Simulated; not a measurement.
# SiRh: a short molecular-dynamics run

A trajectory of SiRh, an element-swapped structure with 8 atoms that was not relaxed first: 40 steps of 1.5 fs under a Langevin thermostat at 300 K.

Program: an electronic-structure code. Level of theory: DFT PBE, plane waves, PAW, scalar-relativistic, no spin polarisation. These are calculated values, not measurements.

## Step 1: The structure to begin with

The cell holds 8 atoms (Rh4Si4): a = 3.842 Å, b = 3.351 Å, c = 9.465 Å, α = 90.00°, β = 90.00°, γ = 90.00°.

Coordinates:

```cif
data_structure
_symmetry_space_group_name_H-M 'P 1'
_symmetry_Int_Tables_number 1
_cell_length_a 3.8420
_cell_length_b 3.3508
_cell_length_c 9.4646
_cell_angle_alpha 90.000
_cell_angle_beta 90.000
_cell_angle_gamma 90.000
_cell_volume 121.84
loop_
_atom_site_label
_atom_site_type_symbol
_atom_site_fract_x
_atom_site_fract_y
_atom_site_fract_z
_atom_site_occupancy
Si1 Si 0.10600 0.25000 0.87900 1
Si2 Si 0.39400 0.25000 0.37900 1
Si3 Si 0.60600 0.75000 0.62100 1
Si4 Si 0.89400 0.75000 0.12100 1
Rh1 Rh 0.50300 0.25000 0.14800 1
Rh2 Rh 0.99700 0.25000 0.64800 1
Rh3 Rh 0.00300 0.75000 0.35200 1
Rh4 Rh 0.49700 0.75000 0.85200 1
```

## Step 2: Dynamics

input.yaml reads:

```yaml
crystal:
  lattice:
    - [3.841995, 0.0, 0.0]
    - [0.0, 3.350781, 0.0]
    - [0.0, 0.0, 9.46464]
  atoms:
    - { symbol: Si, position: [0.106, 0.25, 0.879] }
    - { symbol: Si, position: [0.394, 0.25, 0.379] }
    - { symbol: Si, position: [0.606, 0.75, 0.621] }
    - { symbol: Si, position: [0.894, 0.75, 0.121] }
    - { symbol: Rh, position: [0.503, 0.25, 0.148] }
    - { symbol: Rh, position: [0.997, 0.25, 0.648] }
    - { symbol: Rh, position: [0.003, 0.75, 0.352] }
    - { symbol: Rh, position: [0.497, 0.75, 0.852] }
kpoints:
  mp_grid: { grid: [4, 4, 2] }
magnetization:
  spin_polarized: false
scf:
  occupations: { method: cold, width: 0.15 }
hamiltonian:
  pseudopotentials: { kind: paw }
  xc: pbe
basis:
  ecutwfc: 420
md:
  timestep: 1.5
  n_steps: 40
  ensemble: nvt_langevin
  temperature: 300.0
  initial_velocities: maxwell_boltzmann
  seed: 957468
```

Launch:

```sh
dft run input.yaml --threads 2 --pin off --max-ram 2560MiB --backend cpu --events-out ev --progress --plain --runs-dir out
```

Standard output, cut to the lines that bear on the results:

```text
Warning: md: disabling space-group detection — thermal motion breaks the input geometry's symmetry, so no spatial operation reduces the k-mesh or symmetrises the density; time reversal is kept, so that k and −k are solved as one point where they differ and the mesh holds both, and exact [...]
Warning: RAYON_NUM_THREADS=2 ignored (pool sized by the plan → 2); use --threads N
[...]
Pseudopotentials: kind: paw
Pseudopotential: Si, paw, valence charge 4, recommended cutoff 420 eV (normal), Si.paw
Pseudopotential: Rh, paw, valence charge 17, recommended cutoff 420 eV (normal), Rh.paw
Functional definition: PBE
[...]
Crystal: 8 atoms, lattice volume = 121.845 Å³
Basis set: ecut = 420 eV, 2401 PW (Γ), exchange–correlation on 54×48×128 points (8 copies of the dense FFT grid, shifted against one another)
Bands: 51, of which v1, the nominal top of the filled ones, is band 42 counted from 1 (41 counted from 0)
Symmetry: 1 space group operations
k-points: 20 of 32 (time reversal used)
[...]
SCF iter   1: F=—  HF=-28155.944418 eV  |F-HF|=—  |Δ(HF+E_count)|=         —  Δρ=7.13e-3  dr2=2.71e-2  ethr=1.77e-3  ⟨swp⟩=6.6  Hψ=3866  notcnv=0
[...]
md step     0: t =     0.00 fs  T =   262.5 K  F+E_penalty+E_count = -28155.94269592 eV  E_kin = 0.271446 eV  (8 SCF iters)
[...]
md step     3: t =     4.50 fs  T =   332.9 K  F+E_penalty+E_count = -28156.07824001 eV  E_kin = 0.344220 eV  (7 SCF iters)
md step     4: t =     6.00 fs  T =   396.6 K  F+E_penalty+E_count = -28156.15139991 eV  E_kin = 0.410127 eV  (7 SCF iters)
```

## Step 3: More of the same log

The log, continued, cut to the lines that bear on the results:

```text
md step     5: t =     7.50 fs  T =   504.4 K  F+E_penalty+E_count = -28156.23576962 eV  E_kin = 0.521589 eV  (5 SCF iters)
[...]
md step    14: t =    21.00 fs  T =  1135.6 K  F+E_penalty+E_count = -28157.12394863 eV  E_kin = 1.174334 eV  (4 SCF iters)
[...]
md step    23: t =    34.50 fs  T =   816.7 K  F+E_penalty+E_count = -28157.24057303 eV  E_kin = 0.844570 eV  (5 SCF iters)
[...]
md step    32: t =    48.00 fs  T =   569.7 K  F+E_penalty+E_count = -28157.07205693 eV  E_kin = 0.589106 eV  (5 SCF iters)
[...]
md step    39: t =    58.50 fs  T =   895.1 K  F+E_penalty+E_count = -28157.47923429 eV  E_kin = 0.925642 eV  (4 SCF iters)
[...]
md step    40: t =    60.00 fs  T =   848.3 K  F+E_penalty+E_count = -28157.53788379 eV  E_kin = 0.877241 eV  (8 SCF iters)
NSCF: frozen V_eff on 20 k-points
[...]
SCF converged after 8 iterations
[...]
Entropy (-TS):   -0.002326 eV (-0.291 meV/atom)
Fermi energy:    14.899364 eV
Step filling:    the computed levels leave a gap of 0.0265 eV = 0.2 smearing widths at the electron count; against every level under it full and every level over it empty, smearing changes F+E_penalty+E_count by +2.187 meV and its σ→0 estimate by +2.963 meV
[...]
--- Forces (eV/Å), atoms counted from 1 ---
  atom   1  Si     0.10654567     0.29500349    -0.95924032
  atom   2  Si    -0.27412838     0.11570206    -1.67823170
  atom   3  Si     0.16598893     0.12980466     1.39431526
  atom   4  Si     0.06838582    -0.14528109     1.14897934
  atom   5  Rh    -0.52545253    -0.03062878     0.38430310
  atom   6  Rh     0.16715487    -0.19587898     0.07337334
  atom   7  Rh    -0.11245862    -0.05394146    -0.22634927
  atom   8  Rh     0.40396724    -0.11478190    -0.13715011
[...]
--- Band table (eV; the first three rows and the last of 20) ---
[...]
--- MD trajectory: 40 steps, t = 0.0 → 60.0 fs ---
  final state: T = 848.3 K   F+E_penalty+E_count = -28157.53788379 eV   E_kin = 0.877241 eV
```

Run time: 2.1 min. Hardware: 2 threads of Arm Neoverse V2, shared host; peak memory 0.45 GiB.

## Step 4: Frames and traces

The trajectory, every 2 steps (energies from step 0); msd is the mean square displacement from the start, the centre of mass held:

```
time (fs)  T (K)  potential energy change (meV/atom)  msd Si (Å²)  msd Rh (Å²)
      0.0    262                                 0.0        0.000        0.000
      3.0    292                                -9.1        0.000        0.000
      6.0    397                               -26.1        0.001        0.000
      9.0    567                               -48.2        0.004        0.000
     12.0    696                               -73.3        0.008        0.000
     15.0    885                               -99.8        0.015        0.001
     18.0   1044                              -125.6        0.026        0.001
     21.0   1136                              -147.7        0.040        0.001
     24.0   1182                              -163.2        0.056        0.002
     27.0   1102                              -171.1        0.076        0.002
     30.0   1042                              -171.9        0.097        0.003
     33.0    877                              -166.7        0.118        0.003
     36.0    717                              -157.1        0.139        0.004
     39.0    641                              -145.8        0.158        0.005
     42.0    575                              -137.4        0.174        0.006
     45.0    536                              -135.9        0.185        0.008
     48.0    570                              -141.2        0.193        0.010
     51.0    620                              -152.5        0.196        0.012
     54.0    671                              -167.3        0.195        0.014
     57.0    819                              -184.0        0.190        0.016
     60.0    848                              -199.4        0.183        0.019
```

time (fs), T (K) and a bar:
```
      0.0        262 
      3.0        292 #
      4.5        333 ##
      7.5        504 ########
     10.5        688 ##############
     13.5        817 ##################
     15.0        885 ####################
     18.0       1044 #########################
     21.0       1136 ############################
     24.0       1182 ##############################
     25.5       1150 #############################
     28.5       1104 ###########################
     31.5        965 #######################
     34.5        817 ##################
     36.0        717 ###############
     39.0        641 ############
     42.0        575 ##########
     45.0        536 #########
     46.5        546 #########
     49.5        611 ###########
     52.5        637 ############
     55.5        803 ##################
     57.0        819 ##################
     60.0        848 ###################
```

## Step 5: Positions and forces

Extended XYZ, with forces in eV/Å:

```xyz
8
Lattice="3.842 0.000 0.000 0.000 3.351 0.000 0.000 0.000 9.465" Properties=species:S:1:pos:R:3:forces:R:3 pbc="T T T" time_fs=7.5 T=504 dE=-0.2931
Si    0.418    0.877    8.366   -1.471   -0.316    1.698
Si    1.512    0.835    3.628    1.263    0.104    1.634
Si    2.312    2.501    5.854   -1.149    0.090   -1.836
Si    3.434    2.520    1.092    1.435   -0.203   -1.658
Rh    1.948    0.827    1.402   -1.461    0.145   -0.558
Rh    3.837    0.837    6.134    1.278   -0.093   -0.666
Rh    0.003    2.526    3.328   -1.358   -0.099    0.626
Rh    1.908    2.503    8.063    1.463    0.373    0.760
8
Lattice="3.842 0.000 0.000 0.000 3.351 0.000 0.000 0.000 9.465" Properties=species:S:1:pos:R:3:forces:R:3 pbc="T T T" time_fs=15.0 T=885 dE=-0.7983
Si    0.392    0.917    8.445   -1.406   -0.537    1.049
Si    1.531    0.827    3.690    1.119    0.184    1.043
Si    2.276    2.482    5.790   -0.951    0.139   -1.211
Si    3.450    2.529    1.017    1.398   -0.315   -1.066
Rh    1.956    0.823    1.401   -1.448    0.225   -0.091
Rh    3.850    0.830    6.135    1.116   -0.129   -0.221
Rh   -0.011    2.536    3.324   -1.227   -0.180    0.226
Rh    1.909    2.496    8.061    1.400    0.613    0.272
8
Lattice="3.842 0.000 0.000 0.000 3.351 0.000 0.000 0.000 9.465" Properties=species:S:1:pos:R:3:forces:R:3 pbc="T T T" time_fs=22.5 T=1153 dE=-1.2503
Si    0.335    0.937    8.543   -0.996   -0.583    0.106
Si    1.579    0.820    3.758    0.790    0.171    0.345
Si    2.222    2.465    5.711   -0.660    0.134   -0.416
Si    3.481    2.522    0.927    1.096   -0.085   -0.171
Rh    1.954    0.828    1.391   -1.249    0.090    0.188
Rh    3.863    0.819    6.135    0.886   -0.083    0.089
Rh   -0.031    2.546    3.327   -0.960   -0.180   -0.073
Rh    1.915    2.493    8.062    1.093    0.535   -0.067
8
Lattice="3.842 0.000 0.000 0.000 3.351 0.000 0.000 0.000 9.465" Properties=species:S:1:pos:R:3:forces:R:3 pbc="T T T" time_fs=30.0 T=1042 dE=-1.3755
Si    0.271    0.935    8.628   -0.494   -0.771   -0.982
Si    1.648    0.814    3.827    0.426    0.051   -0.402
Si    2.171    2.450    5.633   -0.384    0.183    0.385
Si    3.523    2.494    0.843    0.675    0.456    0.904
Rh    1.944    0.835    1.377   -1.027   -0.092    0.313
Rh    3.880    0.809    6.136    0.671   -0.058    0.207
Rh   -0.055    2.552    3.332   -0.667   -0.122   -0.227
Rh    1.923    2.487    8.063    0.802    0.354   -0.197
8
Lattice="3.842 0.000 0.000 0.000 3.351 0.000 0.000 0.000 9.465" Properties=species:S:1:pos:R:3:forces:R:3 pbc="T T T" time_fs=37.5 T=653 dE=-1.2121
Si    0.206    0.912    8.690   -0.017   -1.107   -2.100
Si    1.708    0.818    3.888    0.116   -0.169   -1.188
Si    2.128    2.435    5.580   -0.131    0.348    1.188
Si    3.575    2.458    0.791    0.268    1.083    1.969
Rh    1.933    0.843    1.360   -0.842   -0.189    0.405
Rh    3.900    0.804    6.139    0.489   -0.084    0.260
Rh   -0.076    2.554    3.336   -0.442   -0.053   -0.302
Rh    1.935    2.481    8.067    0.559    0.171   -0.232
8
Lattice="3.842 0.000 0.000 0.000 3.351 0.000 0.000 0.000 9.465" Properties=species:S:1:pos:R:3:forces:R:3 pbc="T T T" time_fs=45.0 T=536 dE=-1.0873
Si    0.148    0.873    8.704    0.185   -1.043   -2.559
Si    1.753    0.805    3.938   -0.087   -0.267   -1.849
Si    2.092    2.422    5.560    0.064    0.446    1.763
Si    3.625    2.445    0.770    0.084    1.123    2.478
Rh    1.921    0.847    1.345   -0.709   -0.160    0.421
Rh    3.928    0.802    6.140    0.348   -0.123    0.284
Rh   -0.102    2.553    3.335   -0.308   -0.026   -0.308
Rh    1.950    2.471    8.069    0.422    0.050   -0.229
8
Lattice="3.842 0.000 0.000 0.000 3.351 0.000 0.000 0.000 9.465" Properties=species:S:1:pos:R:3:forces:R:3 pbc="T T T" time_fs=52.5 T=637 dE=-1.2765
Si    0.105    0.813    8.663    0.142   -0.279   -1.998
Si    1.797    0.792    3.950   -0.193   -0.164   -2.052
Si    2.066    2.423    5.560    0.155    0.362    1.902
Si    3.676    2.459    0.792    0.089    0.403    2.004
Rh    1.906    0.852    1.334   -0.604   -0.081    0.393
Rh    3.961    0.807    6.142    0.242   -0.170    0.257
Rh   -0.127    2.558    3.332   -0.211   -0.022   -0.290
Rh    1.966    2.461    8.069    0.381   -0.048   -0.215
8
Lattice="3.842 0.000 0.000 0.000 3.351 0.000 0.000 0.000 9.465" Properties=species:S:1:pos:R:3:forces:R:3 pbc="T T T" time_fs=60.0 T=848 dE=-1.5952
Si    0.082    0.754    8.584    0.107    0.295   -0.959
Si    1.842    0.775    3.930   -0.274    0.116   -1.678
Si    2.058    2.432    5.596    0.166    0.130    1.394
Si    3.718    2.486    0.847    0.068   -0.145    1.149
Rh    1.885    0.858    1.324   -0.525   -0.031    0.384
Rh    3.998    0.812    6.150    0.167   -0.196    0.073
Rh   -0.150    2.556    3.331   -0.112   -0.054   -0.226
Rh    1.985    2.454    8.063    0.404   -0.115   -0.137
```

## Step 6: Summary of results

| quantity | value |
| --- | --- |
| length | 40 steps of 1.5 fs |
| temperature, first and last step | 262 and 848 K |
| temperature, second half | mean 715 K, from 536 to 1042 K |
| potential energy, second half | -159 meV/atom from the start |
| mean square displacement, second half | Si 0.168, Rh 0.009 Å² |

**Reading.** Against a set 300 K the second half averages 715 K with a spread of 147 K (in equilibrium 8 atoms would scatter by about 87 K, over a far longer run); the potential energy of that half lies 159 meV/atom under the start, so the atoms have moved to lower-lying arrangements, and the energy set free heats the cell. The farthest move is 0.48 Å, against a mean nearest distance of 2.2 Å at the start: no atom has changed site so far. A run of 60 fs with 8 atoms shows the motion but fixes no equilibrium value. The k-mesh is coarse for this cell.
